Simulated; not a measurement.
# Two states of VO

```
V O
1.0
     2.22053    2.22053    0.00000
    -2.22053    2.22053    0.00000
     0.00000    0.00000    4.44105
V O
2 2
Direct
  0.00000 0.00000 0.00000
  0.50000 0.50000 0.50000
  0.00000 0.00000 0.50000
  0.50000 0.50000 0.00000
```

Level: PBE; 420 eV; 8×8×5 Γ-centred mesh; fermi-dirac occupations (width 0.0839 eV); the program, fixed geometry.

State A: V1 up, V2 up (collinear spin). State B: V1 up, V2 down (collinear spin).

Which state is lower, and how do they differ?

State B is lower by 158.5 meV an atom at zero smearing; in free energy at this smearing B lies -150.5 meV an atom from A.

```csv
state,free energy (meV/atom),largest moment in a small sphere (μB),net moment (μB/cell),gap on mesh (eV),pressure (GPa),largest force (eV/Å)
A,150.5,1.96,5.02,metal,-13.3,0.00
B,0.0,2.04,0.00,metal,-14.9,0.00
```

Origin: a known structure type with other elements, at an estimated volume, so it need not be a known compound. Caveats: semilocal functionals often miss the gap of such magnets; atoms or cell far from equilibrium.

Of two timed runs behind this (inputs of 4 atoms), the shorter needed 24 s of wall time and the longer 26 s, on one thread (processor not recorded). The program was a development build.
